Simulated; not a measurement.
A free-standing honeycomb monolayer of GaSb at its r2SCAN geometry, run in a PAW code at 3 levels of theory. Note: simulated data, non-magnetic, for a generated structure that need not be the stable one.

The LDA input:
```yaml
crystal:
  lattice:
    - [4.3260952118, 0.0, 0.0]
    - [-2.1630476059, 3.7465083526, 0.0]
    - [0.0, 0.0, 24.6]
  atoms:
    - { symbol: Ga, position: [0.3333333333, 0.6666666667, 0.320217401] }
    - { symbol: Sb, position: [0.6666666667, 0.3333333333, 0.3464492656] }
  periodic: [true, true, false]
kpoints:
  mp_grid: { grid: [12, 12, 1] }
  band_path:
    path: [[0.0, 0.0, 0.0], [0.5, 0.0, 0.0], [0.3333333333, 0.3333333333, 0.0]]
    npoints: 1
hamiltonian:
  xc: lda
scf:
  occupations: { method: fixed }
  n_extra_bands: 4
output:
  forces: true
  stress: true
  eigenvalues: true
```

Main results, then, where recorded, the levels near the gap in eV from the Fermi energy (columns number the bands from 0), one row a point of the path (Γ, M, K):
```
Crystal: 2 atoms, lattice volume = 398.711 Å³
Symmetry: 6 space group operations
Space group: P3m1 (ITA 156)
```
```
Basis set: ecut = 420 eV, 7781 PW (Γ)
k-points: 19 of 144 (time reversal used)
SCF converged after 8 iterations
Free energy (F): -10042.005198 eV
Fermi energy:    -5.178572 eV
--- Forces (eV/Å), atoms counted from 1 ---
  atom   1  Ga      0.00000      0.00000      0.05890
  atom   2  Sb      0.00000      0.00000    -0.05875
--- 2D stress c σ (N/m, compression-positive) ---
       -0.806267       0.000000       0.000000
        0.000000      -0.806267       0.000000
        0.000000       0.000000       0.000000
  P = ½ c Tr σ = -0.8063 N/m
```
```tsv
band_10	band_11	band_12	band_13	band_14	band_15	band_16
-10.132	-2.493	-0.071	-0.071	0.760	3.086	4.214
-8.654	-5.889	-1.444	-0.559	1.305	2.191	5.773
-8.337	-6.042	-2.955	0.000	1.303	4.752	5.850
```

The LDA gap is indirect, 0.76 eV (K to Γ), below the direct gap of 0.83 eV at Γ.

PBE+SOC. Against the first input these blocks differ (the band path and keys that only write files left aside):
```yaml
hamiltonian:
  xc: pbe
scf:
  occupations: { method: fermi_dirac, width: 0.02 }
  n_extra_bands: 8
magnetization:
  noncollinear: true
  spin_orbit: true
```

```
Basis set: ecut = 420 eV, 7781 PW (Γ)
k-points: 19 of 144 (time reversal used)
SCF converged after 9 iterations
Free energy (F): -10269.553398 eV
Fermi energy:    -4.388624 eV
--- Forces (eV/Å), atoms counted from 1 ---
  atom   1  Ga      0.00000      0.00000    -0.18874
  atom   2  Sb      0.00000      0.00000      0.18875
--- 2D stress c σ (N/m, compression-positive) ---
        0.850194       0.000000       0.000000
        0.000000       0.850194       0.000000
        0.000000       0.000000       0.000000
  P = ½ c Tr σ = 0.8502 N/m
```
```tsv
band_20	band_21	band_22	band_23	band_24	band_25	band_26	band_27	band_28	band_29	band_30	band_31	band_32	band_33
-10.579	-10.579	-2.991	-2.991	-0.839	-0.839	-0.391	-0.391	0.391	0.391	2.528	2.528	3.626	3.626
-9.083	-9.083	-6.373	-6.373	-2.008	-2.008	-1.072	-1.072	0.829	0.829	1.732	1.732	5.213	5.213
-8.762	-8.756	-6.583	-6.470	-3.596	-3.369	-0.567	-0.531	0.771	0.842	4.256	4.286	5.217	5.570
```

PBE+SOC gives a direct gap of 0.78 eV at Γ. The mean in-plane stress at these positions is +0.85 N/m, compression counted positive.

Question: In the first input these blocks are replaced (the band path and keys that only write files left aside):
```yaml
kpoints:
  mp_grid: { grid: [6, 6, 1] }
hamiltonian:
  xc: r2scan0
```
What comes out?

Answer:
```
Basis set: ecut = 500 eV, 10103 PW (Γ)
k-points: 7 of 36 (time reversal used)
Exchange kernel: α = 0.2500, full range, Wigner–Seitz truncation, v(0) = 20344.3870 eV·Å³, q-mesh 6×6×1
hybrid outer 1: dexx = +9.640e-3 eV, tail = 3.18e-5 eV
hybrid outer 2: dexx = +9.029e-7 eV, tail = 1.34e-8 eV, Δε = 1.98e-3 eV, ΔF = 2.30e-3 eV/Å
hybrid SCF converged: 2 outer / 15 inner (+5 warm-up)
Free energy (F): -10287.742966 eV
Fermi energy:    -5.737175 eV
--- Forces (eV/Å), atoms counted from 1 ---
  atom   1  Ga      0.00000      0.00000      0.11922
  atom   2  Sb      0.00000      0.00000    -0.11899
--- 2D stress c σ (N/m, compression-positive) ---
       -0.443041       0.000000       0.000000
        0.000000      -0.443041       0.000000
        0.000000       0.000000       0.000000
  P = ½ c Tr σ = -0.4430 N/m
```
```tsv
band_10	band_11	band_12	band_13	band_14	band_15	band_16
-11.454	-2.777	-0.109	-0.109	2.444	4.448	5.766
-9.712	-6.603	-1.687	-0.595	2.623	3.688	7.243
-9.330	-6.766	-3.390	0.000	2.616	6.260	7.908
```
With r2SCAN0 the valence top lies at K and the conduction bottom at Γ, 2.44 eV higher; the smallest vertical gap, at Γ, is 2.55 eV. The mean stress, -0.4 N/m, is small, and the program warns that its thresholds are loose for a hybrid's stress.

The hybrids run on coarser meshes, which limits their stresses and small splittings of levels.

Totals of different functionals, or with and without spin-orbit coupling, can't be compared.

Only the levels marked +SOC include spin-orbit coupling.

The meshes of the hybrids are coarse, so their gaps aren't converged to the digits shown.

Cost: 6 timed runs behind this (inputs of 2 atoms) took 6.4 to 46 s of wall time each (median 8.5 s), on 2 threads of AMD EPYC 7R13 (Zen 3), plus one NVIDIA H100 GPU for 4 of the runs. For example: r2SCAN relaxation, 6.4 s on one NVIDIA H100 GPU, with 2 threads; PBE relaxation, 6.6 s on one NVIDIA H100 GPU, with 2 threads; LDA single point, 7.3 s on 2 threads; PBE band structure, 9.7 s on 2 threads; r2SCAN0 single point, 46 s on one NVIDIA H100 GPU, with 2 threads. The times give a sense of scale, and aren't a controlled comparison. The hosts were shared, so the times are rough. The program was a development build.
